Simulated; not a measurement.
Method: DFT PBE, scalar-relativistic, plane waves, PAW. Cutoff 420 eV, Γ-centred meshes of about 0.25 Å⁻¹ or finer for metals and 0.3 Å⁻¹ for insulators (2π included), Gaussian smearing. Collinear spin where magnetic atoms keep a moment.

Temperature and zero-point effects are left out.

Compare these two cells of Fe2As, each relaxed at this level.

A. (ferromagnetic moments up to 2.6 μB)

```cif
data_structure
_symmetry_space_group_name_H-M 'P4/nmm:1'
_symmetry_Int_Tables_number 129
_cell_length_a 2.9682
_cell_length_b 2.9682
_cell_length_c 9.9594
_cell_angle_alpha 90.000
_cell_angle_beta 90.000
_cell_angle_gamma 90.000
_cell_volume 87.75
loop_
_atom_site_label
_atom_site_type_symbol
_atom_site_symmetry_multiplicity
_atom_site_Wyckoff_symbol
_atom_site_fract_x
_atom_site_fract_y
_atom_site_fract_z
_atom_site_occupancy
Fe1 Fe 2 c 0.50000 0.00000 0.79396 1
Fe2 Fe 2 c 0.50000 0.00000 0.07049 1
As1 As 2 c 0.50000 0.00000 0.34021 1
```

B. (ferromagnetic moments up to 1.8 μB)

```cif
data_structure
_symmetry_space_group_name_H-M 'P-3m1'
_symmetry_Int_Tables_number 164
_cell_length_a 3.9440
_cell_length_b 3.9440
_cell_length_c 2.7839
_cell_angle_alpha 90.000
_cell_angle_beta 90.000
_cell_angle_gamma 120.000
_cell_volume 37.50
loop_
_atom_site_label
_atom_site_type_symbol
_atom_site_symmetry_multiplicity
_atom_site_Wyckoff_symbol
_atom_site_fract_x
_atom_site_fract_y
_atom_site_fract_z
_atom_site_occupancy
Fe1 Fe 2 d 0.33333 0.66667 0.74128 1
As1 As 1 a 0.00000 0.00000 0.00000 1
```

**Question.** Which is lower in energy, and by how much?

**Answer.** A is lower, by 146 meV/atom. A has space group P4/nmm (No. 129), 14.6 Å³/atom and no gap on its mesh; B has space group P-3m1 (No. 164), 12.5 Å³/atom and no gap. Counting As atoms around Fe (those within 1.25 times the shortest such distance or 1.15 times the sum of covalent radii; a slash parts the counts of unlike sites), A has Fe 1/4 and B has Fe 3. Both come from trial cells of a structure search, whose lowest cell (Cu2Sb type, P4/nmm, 13.0 Å³/atom) lies 27 meV/atom below the lower of the two. The part of the Crystallography Open Database at hand lists Fe2As in space group No. 129, among them P4/nmm; no cell here was matched to those entries.

No dispersion correction is applied, so the spacing and binding between layers, chains or molecules are poorly described (P4/nmm), and this can change margins and order among such cells. Another magnetic order may lie lower. Cells relaxed within their symmetry can be saddle points. Some structure types and database cells were kept out of the candidates from the start, so a known form may be missing.

Run times: 3 of the runs behind this (PBE cell relaxation; inputs of 3 to 6 atoms) needed 2 to 8.8 min of wall time each, on one thread of Intel Xeon at 2.7 GHz. Launch command: `dft run input.yaml --threads 1 --pin off --max-ram 2560MiB --backend cpu --events-out ev --progress --plain --runs-dir out`. The hosts were shared with other jobs. The program was a development build.
